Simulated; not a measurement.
B2Ru3 polymorphs, one row open

Theory: DFT PBE, scalar-relativistic, plane waves, PAW. All cells share a 420 eV cutoff and Γ-centred k meshes spaced at most about 0.3 Å⁻¹ (about 0.25 or finer for metals, 2π included). Cells run with spin keep no moment; the others have no spin polarisation.

Temperature and zero-point effects are left out. Rows are sorted by volume; energies count from the lowest form computed. Coordination counts B atoms around Ru (those within 1.25 times the shortest such distance or 1.15 times the sum of covalent radii, 1.27 where that leaves under three; a slash parts the counts of unlike sites). The table shows 6 of 8 forms computed.

```tsv
row	form	source	atoms	coordination	V (Å³/atom)	gap on mesh (eV)	ΔE (meV/atom)
1	Immm	invented	5	Ru 4	10.9	0	124
2	P6_3/mmc	invented	10	Ru 3/6	11.0	0	0
3	P6_3/mmc	invented	10	Ru 3/6	11.0	0	?
4	R-3m	invented	5	Ru 3/6	11.0	0	104
5	P-3m1	invented	5	Ru 3/6	11.1	0	230
6	P4/mmm	invented	5	Ru 2/4	13.3	0	832
```

The cell of row 3:

```cif
data_structure
_symmetry_space_group_name_H-M 'P 1'
_symmetry_Int_Tables_number 1
_cell_length_a 2.8210
_cell_length_b 2.8210
_cell_length_c 15.9691
_cell_angle_alpha 90.000
_cell_angle_beta 90.000
_cell_angle_gamma 120.000
_cell_volume 110.05
loop_
_atom_site_label
_atom_site_type_symbol
_atom_site_fract_x
_atom_site_fract_y
_atom_site_fract_z
_atom_site_occupancy
B1 B 0.00000 0.00000 0.34190 1
B2 B 0.00000 0.00000 0.15810 1
B3 B 0.00000 0.00000 0.84189 1
B4 B 0.00000 0.00000 0.65811 1
Ru1 Ru 0.33333 0.66667 0.42973 1
Ru2 Ru 0.33333 0.66667 0.25000 1
Ru3 Ru 0.33333 0.66667 0.07027 1
Ru4 Ru 0.66667 0.33333 0.75000 1
Ru5 Ru 0.66667 0.33333 0.92973 1
Ru6 Ru 0.66667 0.33333 0.57027 1
```

Task: How far above the lowest form does the open row lie?

Result: 82 meV/atom, which puts it above row 2 and below row 4. Counting B atoms around Ru, row 3 and the lowest form (row 2) both have Ru 3/6.

An observed structure of this formula, if there is one, may be missing.

The k mesh leaves some 4 meV/atom of noise in the energy of each metallic cell. Cells relaxed within their symmetry can be saddle points. Some types were kept out of the candidates beforehand, so the set may lack a known form.
